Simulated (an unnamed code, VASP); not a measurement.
## ZrH2 in VASP and in the unnamed code

```xyz
3
Lattice="2.8532 0.0000 0.0000 0.0000 2.8532 0.0000 0.0000 0.0000 3.5974" Properties=species:S:1:pos:R:3 pbc="T T T"
Zr    1.4266    1.4266    1.7987
H     0.0000    0.0000    1.7987
H     0.0000    0.0000    0.0000
```

Alike in both runs: task relaxation of cell and atoms; functional PBE; k mesh 6 × 6 × 6; occupations gaussian, width 0.1 eV; no spin polarisation.

|  | VASP | unnamed code |
| --- | --- | --- |
| version | VASP 6.6.1 | unnamed code |
| potentials or method | VASP PAW PBE potentials, release 64 (Zr_sv, H) | scalar-relativistic, plane waves, PAW |
| plane-wave cutoff (eV) | 600 | 420 |
| valence electrons in the cell | 14 | 14 |

```tsv
	VASP	unnamed code	unnamed code less VASP
gap on the k mesh at the Fermi level, each at its own relaxed structure (eV)	none	none	-
relaxed volume (Å³/atom)	9.40	9.40	+0.002
relaxed cell length with the largest relative difference (Å)	3.151	3.153	+0.0025
energy change over the relaxation (meV/atom)	-102	-101	+0.4
```

A gap of «none» marks a metal or a gap that the smearing closes.

Caveats: the k mesh is coarse (spacing up to 0.37 Å⁻¹), so the values aren't converged.

How long it took:

|  | VASP | unnamed code |
| --- | --- | --- |
| wall time | not given | 7.3 s |
| run on | 1 core | 1 thread |
| processor | AMD EPYC 7R13 (Zen 3) | Intel Xeon Platinum 8259CL (Skylake/Cascade Lake) |
| launch command | `mpirun -np 1 vasp_std > vasp.out` | `dft run input.yaml --threads 1 --pin off --max-ram 2048MiB --backend cpu --events-out ev --progress --plain --runs-dir out` |

Each run was timed once on a shared host, so it is rough. The unnamed code's time covers its whole relaxation, of 6 steps. The unnamed code was a development build. These times show the scale of the cost.
